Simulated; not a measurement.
SiAs4 polymorphs, one row open

The calculation used DFT PBE, scalar-relativistic, plane waves, PAW. All cells share a 420 eV cutoff and Γ-centred k meshes spaced at most about 0.3 Å⁻¹ (about 0.25 or finer for metals, 2π included). No spin polarisation.

Temperature and zero-point effects are left out. Rows are sorted by volume; energies count from the lowest form computed. Coordination counts As atoms around Si (those within 1.25 times the shortest such distance or 1.15 times the sum of covalent radii, 1.27 where that leaves under three; the shortest distance is added where it exceeds 1.18 times the sum of covalent radii). The table shows 5 of 6 forms computed.

```
row   form    source  atoms     coordination  V (Å³/atom)  gap on mesh (eV)  ΔE (meV/atom)
  1   Immm  invented      5  Si 8 from 2.8 Å         20.6                 0             92
  2  Im-3m  invented      5             Si 8         21.4                 0            240
  3  P-43m  invented      5             Si 4         21.7                 0            382
  4  P-3m1  invented      5             Si 6         22.0                 0              0
  5   I4/m  invented      5             Si 4         22.3                 0              ?
```

The cell of row 5:

```
CELL_PARAMETERS angstrom
-3.99580 3.99580 1.74941
3.99580 -3.99580 1.74941
3.99580 3.99580 -1.74941
ATOMIC_POSITIONS crystal
Si 0.00000 0.00000 0.00000
As 0.85516 0.71904 0.57420
As 0.28096 0.85516 0.13612
As 0.71904 0.14484 0.86388
As 0.14484 0.28096 0.42580
```

Question: Estimate the missing energy, and say where the row ranks.

Answer: 33 meV/atom, which puts it above row 4 and below row 1. Counting As atoms around Si, row 5 has Si 4 and the lowest form (row 4) has Si 6. Row 5 holds As–As chains (shortest 2.48 Å); the lowest form (row 4) holds As–As nets (shortest 2.48 Å).

An observed structure of this formula, if there is one, may be missing.

Weakly bound directions are ill-defined at this level, which has no dispersion term (P-3m1), and this can change margins and order among such cells. Even the lowest of the cells shown lies +0.22 eV/atom against the elements. Cells relaxed within their symmetry can be saddle points. Some candidate types were left out of the draw beforehand, so a known form may be missing.
